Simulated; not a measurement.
`B[S][GaH][SiH3]` + acetic acid → `BOC(C)=O` + `[SiH3][GaH][SH]` at 700 K and 1 bar (ligand exchange at a B–S bond).

Program: an electronic-structure code. Geometries: PBE0-D4/def2-TZVP. ΔE: electronic, gas phase. CBS: MP2 limit from def2 TZ/QZ plus the TZ coupled-cluster correction, frozen cores. For Ga outer-core shells are correlated without core-valence functions, which leaves a few kJ/mol of doubt a bond. Scalar relativity is left out up to krypton. One conformer a species, not always the lowest.

```json
{"species": "`B[S][GaH][SiH3]`", "CCSD(T)/CBS energy (Eh)": "-2639.22992", "H − E (kJ/mol)": "227.4", "S (J/(mol·K))": "502.2"}
{"species": "`CC(=O)O`", "CCSD(T)/CBS energy (Eh)": "-228.87529", "H − E (kJ/mol)": "215.3", "S (J/(mol·K))": "365.4"}
{"species": "`BOC(C)=O`", "CCSD(T)/CBS energy (Eh)": "-254.28820", "H − E (kJ/mol)": "259.9", "S (J/(mol·K))": "420.4"}
{"species": "`[SiH3][GaH][SH]`", "CCSD(T)/CBS energy (Eh)": "-2613.82650", "H − E (kJ/mol)": "176.8", "S (J/(mol·K))": "452.3"}
```

H − E and S are ideal-gas, rigid-rotor, harmonic terms from PBE0-D4/def2-TZVP, for one conformer and one mirror image of each species. 1 Eh = 2625.50 kJ/mol, R = 8.31446 J/(mol·K).

Task: By hand: ΔE, ΔH, ΔS and ΔG.

Result: ΔE = (-254.28820) + (-2613.82650) − (-2639.22992) − (-228.87529) = -0.00949 Eh = -24.9 kJ/mol. Δ(H − E) = 259.9 + 176.8 − 227.4 − 215.3 = -6.0, so ΔH = -30.9 kJ/mol. ΔS = 420.4 + 452.3 − 502.2 − 365.4 = 5.1 J/(mol·K). ΔG = -30.9 − 700 × (5.1)/1000 = -34.5 kJ/mol.

Task: By hand: the equilibrium constant, and the temperature at which ΔG would vanish if ΔH and ΔS stayed fixed.

Result: log₁₀ K = −ΔG/(RT ln 10) = 2.6. ΔH and −TΔS have one sign here, so there is no such temperature.

The number of gas molecules stays the same, so ΔS is small and ΔH decides. A doubt of 5 kJ/mol in ΔE shifts log₁₀ K by 0.4 here. Other conformers and mirror images would add mixing entropy, several J/(mol·K) or more a flexible species. Modes under 60 cm⁻¹, often nearly free rotors, make the harmonic entropy too high. These are equilibria of isolated gas molecules and say nothing of rates. Largest T1 diagnostic: 0.015 (customary marks: 0.02 for closed shells, 0.045 for open ones).

ΔS is within the doubt of such terms, so its sign, and with it that verdict, could turn.

Wall times of runs on species here (8 to 10 atoms): PBE0-D4/def2-TZVP relaxation (4 runs), 22 to 70 s each on 2 to 4 threads, plus one NVIDIA H100 GPU for one of the runs; PBE0-D4/def2-TZVP vibrational analysis (4 runs), 43 s to 2.4 min each on 2 to 4 threads, plus one NVIDIA H100 GPU for one of the runs. They ran on various AMD EPYC, Arm Neoverse and Intel Xeon processors (where recorded). Some hosts and some GPUs were shared with other jobs. The program was a development build.
